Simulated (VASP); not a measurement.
**ZrOs under changes of volume**

One of the cells (20.317 Å³/atom); the others are scaled copies at fixed shape and fractional positions:

```
Zr Os
1.0
     0.00000    2.72866    2.72866
     2.72866    0.00000    2.72866
     2.72866    2.72866    0.00000
Zr Os
1 1
Direct
  0.50000 0.50000 0.50000
  0.00000 0.00000 0.00000
```

The cell was built by a generator and needn't be a form met in nature.

| Property | Result |
| --- | --- |
| Program | VASP 6.6.1 |
| Functional | PBE |
| Potentials or basis | VASP PAW PBE potentials, release 64 (Zr_sv, Os) |
| Cutoff | 520 eV |
| k mesh | 9 × 9 × 9 |
| Occupations | fermi-dirac, width 0.05 eV |
| Spin | no spin polarisation |

```csv
volume (Å³/atom),energy over the lowest point (meV/atom),pressure (GPa)
18.723,37.31,11.1
19.121,14.63,7.1
19.520,?,?
20.317,0.00,-2.7
20.715,10.11,-5.4
21.113,26.46,-7.8
```

**Question.** What does the run at 19.520 Å³/atom give?

**Answer.** Energy over the lowest point 1.46 meV/atom; pressure 3.5 GPa.

Worked out: A Birch-Murnaghan fit of order 3 (a polynomial in V^(-2/3)) to the other rows has its minimum at 19.95 Å³/atom with B0 = V·E''(V) = 154 GPa and B' = 4.2. It gives 1.44 meV/atom at 19.520 Å³/atom, against the run's 1.46, and -dE/dV = 3.5 GPa, against 3.5.

Energies are extrapolated to zero smearing.

Run times: 6 timed runs behind this (PBE equation of state; inputs of 2 atoms) took 22 to 30 s of wall time each (median 26 s), on one MPI rank of Intel Xeon Platinum 8259CL (Skylake/Cascade Lake). Launch command: `mpirun -np 1 vasp_std > vasp.out`. The hosts were shared, so the times are rough.
